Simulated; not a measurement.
The cell is Ga₂AsP, ordered on the rocksalt lattice (R-3m) with 4 atoms a cell; cell and atoms were relaxed with r2SCAN. Space group R-3m (No. 166), trigonal; conventional cell a = 3.667 Å, c = 18.366 Å, 17.83 Å³ an atom. P has 6 Ga at 2.55 Å; As has 6 Ga at 2.67 Å; Ga has 3 P at 2.55 Å and 3 As at 2.67 Å.

```yaml
crystal:
  lattice:
    - [1.83363, 1.05865, 6.12196]
    - [-1.83363, 1.05865, 6.12196]
    - [0.00000, -2.11730, 6.12196]
  atoms:
    - { symbol: P, position: [0.00000, 0.00000, 0.00000] }
    - { symbol: As, position: [0.50000, 0.50000, 0.50000] }
    - { symbol: Ga, position: [0.25563, 0.25563, 0.25563] }
    - { symbol: Ga, position: [0.74437, 0.74437, 0.74437] }
```

The questions ask for values computed with an electronic-structure code on this geometry. The cell comes from a prototype generator: it can be a known phase or a hypothetical one. No magnetic order is allowed.

Q: Is there a gap with PBE, and of what kind?

A: With PBE the bands overlap by 1.59 eV (counted from 1, band 23 peaks at k = (3/8, -1/2, -1/2) and band 24 bottoms out at S₂–F (0.40 of the way from S₂)): no gap.

Q: Estimate the gap with PBE+SOC on 8×8×8.

A: With PBE+SOC the bands overlap by 1.61 eV (counted from 1, band 46 peaks at Γ and band 47 bottoms out at S₂–F (0.40 of the way from S₂)): no gap.

Q: How does the gap change from PBE to r2SCAN (8×8×8)?

A: With r2SCAN the bands overlap by 1.50 eV (counted from 1, band 23 peaks at k = (3/8, -1/2, -1/2) and band 24 bottoms out at S₂–F (0.40 of the way from S₂)): no gap.

Q: What do these levels agree on?

A: No level opens a gap, but no hybrid is among them, and semilocal functionals can close a real gap.

Only the levels marked +SOC include spin-orbit coupling.

Overlapping bands make a metal at that level, for which these meshes are coarse; small forces, stresses and energy differences are uncertain.

Where an edge lies off the special points, it is a point of the mesh or the k point where a search put PBE's edge or least direct gap, reused for the other functionals, whose own edges may lie a little apart; PBE's own value is read along its path and can be a few hundredths of an eV high.

Coordinates of k points refer to the reciprocal vectors of the primitive cell of the runs.

Timing: 5 timed runs behind this (inputs of 4 atoms) needed 6.9 to 49 s of wall time each (median 31 s), on 2 threads of Arm Neoverse V1. Among them: PBE band structure, 6.9 s; r2SCAN single point, 13 s; PBE relaxation, 31 s; r2SCAN relaxation, 44 s. Launch command: `dft run input.yaml --threads 2 --pin off --max-ram 2211MiB --backend cpu --events-out ev --progress --plain --runs-dir out`. The times give a sense of scale, and aren't a controlled comparison. The hosts were shared, so the times are rough. The program was a development build.
